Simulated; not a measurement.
## Equation of state of cadmium, simple cubic

Theory: DFT, BLYP, plane waves (420 eV) with PAW, scalar-relativistic. (PAW data from PBE, frozen cores regenerated.)

The cell is scaled uniformly from the relaxed one, with fractional coordinates and shape fixed. Energies are extrapolated to zero smearing, pressures are those at the given smearing. Magnetic state: spin not included.

| V (Å³/atom) | E − E₀ (meV/atom) | P (GPa) |
| --- | --- | --- |
| 27.068 | 30.5 | 3.01 |
| 28.298 | 12.5 | 1.70 |
| 29.529 | 3.0 | 0.72 |
| 30.759 | -0.1 | 0.01 |
| 31.990 | 1.8 | -0.51 |
| 33.220 | 7.1 | -0.86 |
| 34.450 | 14.6 | -1.08 |

Task: Fit a third-order Birch-Murnaghan equation.

Result: V₀ = 30.86 Å³/atom, B₀ = 15.0 GPa, B₀′ = 6.8.

Timing: 7 timed runs behind this (BLYP equation of state) took 0.69 to 0.95 s of wall time each (median 0.71 s), on 2 threads (processor not recorded). The program was a development build.
